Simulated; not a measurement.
## SiO2: O-17 NMR of the central transition

Cell: a refined structure from the COD whose atoms were relaxed with PBE, the cell held.

Space group P3_221 (No. 154); a = 4.9164, c = 5.4084 Å, γ = 120.00°.

| site | Wyckoff | site symmetry | x | y | z |
| --- | --- | --- | --- | --- | --- |
| Si | 3a | .2. | 0.4659 | 0.0000 | 0.6667 |
| O | 6c | 1 | 0.4102 | 0.2742 | 0.7794 |

One atom of each set is listed.

Level of theory: DFT, PBEsol, plane waves and PAW, scalar-relativistic, 420 eV cutoff, Γ-centred 7×7×6 k-points, Fermi–Dirac smearing 0.02 eV.

O-17 has I = 5/2 and Q = -25.58 mb (Pyykkö 2018); at 14.1 T its Larmor frequency is ν₀ = 81.4 MHz. Only the quadrupole interaction is simulated: positions count from each site's isotropic chemical shift, and J coupling is left out, as are shift anisotropy and dipolar coupling, which fast spinning averages.

Simulated pattern of one O site (fast magic-angle spinning, Gaussian broadening 0.1 kHz):

| offset (kHz) | height |
| --- | --- |
| -6.276 | 0 |
| -6.118 | 0 |
| -5.961 | 5 |
| -5.803 | 7 |
| -5.645 | 7 |
| -5.487 | 8 |
| -5.330 | 8 |
| -5.172 | 8 |
| -5.014 | 8 |
| -4.856 | 8 |
| -4.699 | 9 |
| -4.541 | 9 |
| -4.383 | 9 |
| -4.225 | 16 |
| -4.068 | 40 |
| -3.910 | 45 |
| -3.752 | 52 |
| -3.594 | 67 |
| -3.437 | 100 |
| -3.279 | 76 |
| -3.121 | 64 |
| -2.963 | 60 |
| -2.806 | 57 |
| -2.648 | 55 |
| -2.490 | 55 |
| -2.333 | 55 |
| -2.175 | 56 |
| -2.017 | 58 |
| -1.859 | 61 |
| -1.702 | 66 |
| -1.544 | 75 |
| -1.386 | 100 |
| -1.228 | 97 |
| -1.071 | 74 |
| -0.913 | 65 |
| -0.755 | 59 |
| -0.597 | 53 |
| -0.440 | 14 |
| -0.282 | 0 |
| -0.124 | 0 |

**Question.** Which |C_Q| and η does the pattern imply?

**Answer.** The pattern spans 5.50 kHz before broadening and its centre of gravity is at -2.42 kHz, which fixes P_Q; the places of the horns and steps fix η. That gives P_Q = 5.73 MHz, |C_Q| = 5.67 MHz and η = 0.25. The sign of C_Q can't be read from the pattern.

At O V_zz runs parallel to the line that joins its two neighbours (within 1°).

Time and hardware: the run behind this (9 atoms in its input) took 5.1 s of wall time on 4 threads of Intel Xeon Platinum 8259CL (Skylake/Cascade Lake), with a peak memory of 0.52 GiB. Command: `dft run input.yaml --threads 4 --pin off --max-ram 8192MiB --backend cpu --events-out ev --progress --plain --runs-dir out`. The host was shared, and the program was a development build.
